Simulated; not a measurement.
LaTl3: input and output

Input file of the program:

```yaml
crystal:
  lattice:
    - [4.792638, 0.0, 0.0]
    - [0.0, 4.792638, 0.0]
    - [0.0, 0.0, 4.792638]
  atoms:
    - { symbol: Tl, position: [0.0, 0.5, 0.5] }
    - { symbol: Tl, position: [0.5, 0.0, 0.5] }
    - { symbol: Tl, position: [0.5, 0.5, 0.0] }
    - { symbol: La, position: [0.0, 0.0, 0.0] }
  symmetry: { tolerance: 0.0003 }
kpoints:
  mp_grid: { grid: [7, 7, 7], shift: [0, 0, 0] }
  band_path:
    path:
      - [0.0, 0.0, 0.0]
      - [0.0, 0.5, 0.0]
      - [0.5, 0.5, 0.0]
      - [0.0, 0.0, 0.0]
      - [0.5, 0.5, 0.5]
      - [0.0, 0.5, 0.0]
      - [0.5, 0.5, 0.5]
      - [0.5, 0.5, 0.0]
    npoints: 8
magnetization:
  spin_polarized: false
scf:
  occupations: { method: gaussian, width: 0.1104 }
  lower_state_search: "off"
  max_iter: 200
hamiltonian:
  pseudopotentials: { kind: paw }
  xc: pbe
basis:
  ecutwfc: 420
  fft_grid_basis: typed
output:
  forces: true
  stress: true
  eigenvalues: true
  bader: true
  populations: true
  elf: true
  write_potential: true
  volumetric_format: npy
  dos:
    e_range: [-12, 8]
    de: 0.05
    projected: { site_lists: { La: [La], Tl: [Tl] } }
checkpoint:
  read: saved_state
```

The saved state is an earlier solution for the same cell, perhaps on another mesh. 

Excerpt of what it printed:

```
La: projections on atomic orbitals take those of the free atom [Kr 4d10] 4f0 5s2 5p6 5d1 6s2, of charge +0.00 (hamiltonian.pseudopotentials.projection_atoms); the dataset's partial waves leave at most 1.9e-5 of an orbital's norm unspanned inside its sphere
Pseudopotentials: kind: paw
Pseudopotential: Tl, paw, valence charge 13, recommended cutoff 420 eV (normal), Tl.paw
Pseudopotential: La, paw, valence charge 11, recommended cutoff 420 eV (normal), La.paw
Functional definition: PBE
  exchange = pbe_x(kappa = kappa, mu = beta*pi^2/3)
  correlation = pbe_c(beta = beta)
Crystal: 4 atoms, lattice volume = 110.084 Å³
Basis set: ecut = 420 eV, 2109 PW (Γ), exchange–correlation on 72×72×72 points (8 copies of the dense FFT grid, shifted against one another)
Bands: 30, of which v1, the nominal top of the filled ones, is band 25 counted from 1 (24 counted from 0)
Symmetry: 48 space group operations
Space group: Pm-3m (ITA 221), of the structure as read, at distance tolerance 1.4e-3 Å
k-points: 20 of 343
Initial density: read from a saved state, or passed on in memory by an earlier SCF of this step, an earlier step, the calling program or the single point that the run made first
Functional: x = pbe(κ = 0.804, μ = 0.2195), c = pbe(β = 0.0667)
SCF iter   1: F=—  Δρ=1.44e-3  dr2=7.02e-3
SCF iter   2: F=—  Δρ=9.28e-4  dr2=2.76e-3
SCF iter   3: F=—  Δρ=1.80e-4  dr2=1.06e-4
SCF iter   4: F=—  Δρ=6.87e-5  dr2=5.55e-6
SCF iter   5: F=—  Δρ=1.27e-5  dr2=2.58e-7
SCF iter   6: F=-40583.8569 eV  Δρ=3.50e-6  dr2=2.04e-8
Free energy (F): -40583.8569 eV
Harris-Foulkes:  -40583.8569 eV  (|F-HF|=5.98e-9)
Internal energy: -40583.8427 eV  (E = F + TS)
E sigma→0 (E₀):  -40583.8498 eV
Entropy (-TS):   -0.0142 eV (-3.540 meV/atom)
Fermi energy:    12.1222 eV
--- Per-component energies (eV) ---
  E_band       = 52.8889
  E_kinetic    = 1199.3275
  E_local      = -2809.0085  (includes V_loc(G=0)·N_el)
  E_nonlocal   = 1045.2975
  E_hartree    = 1040.3775
  E_xc         = -832.4722
  E_vxc        = -576.0307  (∫ρ·V_xc dr)
  E_paw        = -35912.3979  (= ΣΔE_a)
  E_vpaw       = -887.4498  (= ΣTr[D̂ρ^β])
  E_aug_tail   = 0.0001  (compensation charges beyond the density's cutoff)
  E_ewald      = -4314.9667
  E_smearing   = -0.0142  (= −TS)
--- Stress (GPa, compression-positive) ---
        3.5421       0.0000       0.0000
        0.0000       3.5421       0.0000
        0.0000       0.0000       3.5421
  P = ⅓ Tr σ = 3.5421 GPa (35.421 kbar)
--- Löwdin populations: 4 sites ---
  site symbol       q [e]
     0     Tl     13.0612
     1     Tl     13.0612
     2     Tl     13.0612
     3     La     10.7562
  spilling = 0.0012 (of n_electrons = 50.0000)
--- Bader charges: 4 sites ---
  site symbol  charge [e]  shift [e]
     0     Tl     -0.4054     0.0000
     1     Tl     -0.4054     0.0000
     2     Tl     -0.4054     0.0000
     3     La      1.2162     0.0000
```

Origin: a known structure type with other elements, at an estimated volume, so it need not be a known compound. Caveats: f levels without a U or exact exchange are poorly placed.

Timing: the run behind this (4 atoms in its input) took 28 s of wall time on one thread (processor not recorded). The program was a development build.
